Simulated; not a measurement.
A relaxed cell of WF5 is given with its symmetry left out. The cell was found from a structure generator's guess, not taken from experiment.

Level of theory: DFT PBE, scalar-relativistic, plane waves, PAW. Cutoff 420 eV, Γ-centred mesh, Gaussian smearing, no spin polarisation.

```
W F
1.0
     2.99409    0.00000    0.00000
    -1.49705    2.59296    0.00000
     0.00000    0.00000   12.47287
W F
1 5
Cartesian
  0.0000 0.0000 6.2364
  0.0000 0.0000 0.0000
  0.0000 0.0000 1.6486
  0.0000 0.0000 10.8243
  0.0000 0.0000 8.0536
  0.0000 0.0000 4.4193
```

The zero of energy is the elements' standard structures at the same level (F₂ as a molecule); no fitted shifts are applied.

Task: What space group does it have?

Result: P6/mmm (No. 191). Conventional cell: a = 2.994 Å, c = 12.473 Å. W has 2 F at 1.82 Å; around F on a site of symmetry 6/mmm lie 2 F at 1.65 Å (long contacts); F on a site of symmetry 6mm has 1 F at 1.65 Å (long contacts); F on a second site of symmetry 6mm is surrounded by 1 W at 1.82 Å.

Task: What is its formation energy per atom?

Result: −0.63 eV/atom.

Task: Is it a metal?

Result: Yes, bands cross the Fermi level on the 12×12×4 mesh.

The last run used a 12×12×4 mesh (in the run's order of axes) for its 6-atom cell and Gaussian smearing of 0.10 eV. Weakly bound directions are ill-defined at this level, which has no dispersion term. These runs have no spin–orbit coupling, which can matter for W. An odd number of electrons in the primitive cell allows no gap without spin; a larger cell or a magnetic state could open one. The cell is a metal run without spin; a magnetic state may lie lower. Symmetry constrained the relaxation, so the result can be a saddle point. Another cell of WF5 relaxed alike but with spin, in I4/m, lies 1.87 eV/atom lower, so this cell isn't the stable form at this level.

Wall-clock times with 6 atoms in the input, where recorded: PBE single point (2 runs), 1.9 to 5.1 s each; PBE cell relaxation (3 runs), 58 s to 1.8 min each. They ran on one thread of Intel Xeon 6975P-C (Granite Rapids). Launch command: `dft run input.yaml --threads 1 --pin off --max-ram 2560MiB --backend cpu --events-out ev --progress --plain --runs-dir out`. The times give a sense of scale, and aren't a controlled comparison. The hosts were shared, so the times are rough. The program was a development build.
